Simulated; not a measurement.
An input (plane waves, PAW) for CuSe (NiAs-type structure) that has something wrong with it:

```yaml
crystal:
  lattice:
    - [3.869528921286, 2.886749853762e-11, 0.0]
    - [-1.934764460668, 3.351110346498, 0.0]
    - [0.0, 0.0, 5.3012887857]
  atoms:
    - { symbol: Cu, position: [0.0, 0.0, 0.0], spin: 1.0 }
    - { symbol: Cu, position: [0.0, 0.0, 0.5], spin: 1.0 }
    - { symbol: Se, position: [0.3333333333333, 0.6666666666667, 0.25] }
    - { symbol: Se, position: [0.6666666666667, 0.3333333333333, 0.75] }
basis:
  ecutwfc: 420
  ecutrho_ratio: 4
kpoints:
  mp_grid: { grid: [10, 10, 6] }
hamiltonian:
  xc: pbe
scf:
  occupations: { method: fermi_dirac, width: 0.3 }
  n_extra_bands: 0
  max_iter: 50
output:
  forces: true
  stress: true
magnetization:
  spin_polarized: true
```

Launched as:
```sh
dft run input.yaml --threads 2 --pin off --max-ram 2662MiB --backend cpu --events-out ev --progress --plain --runs-dir out
```

Question: What is wrong with it?

Answer: Too few bands. Against the sound input: scf.n_extra_bands: 0; scf.occupations: {"method": "gaussian", "width": 0.05} → {"method": "fermi_dirac", "width": 0.3} (the cap on iterations is only a precaution).

What the program printed:

```
Error: inconsistent input (scf.n_extra_bands): n_bands = 35 cannot host the net starting moment |Σ_I m_I| = 2.0000 μB: with N_el = 70 the majority spin channel must hold (N_el + |M|)/2 = 36.0000 electrons at no more than one per band — at least 36 bands (35 bands cap the reachable moment at 2·n_bands − N_el = 0.0000 μB); raise scf.n_extra_bands until at least 36 bands are solved (omitted, it auto-derives to 47)
```

The input was refused before any iteration. Cost: 0.06 s on 2 threads of Arm Neoverse V1, on a shared host, peak memory 0.081 GiB. The run before the change (PBE, 420 eV, 10×10×6 mesh) gave:

| run | P (GPa) | gap on the mesh (eV) | cell moment (μB) | largest force component (eV/Å) |
| --- | --- | --- | --- | --- |
| sound | 0.0 | metal | 0.00 | 0.000 |

The two runs also differ in their start: the sound one had the moments 0.05, 0.05, 0.00, 0.00 μB typed, and went on from the state of an earlier run.

The structure was built from a prototype; whether the compound forms in it isn't claimed.
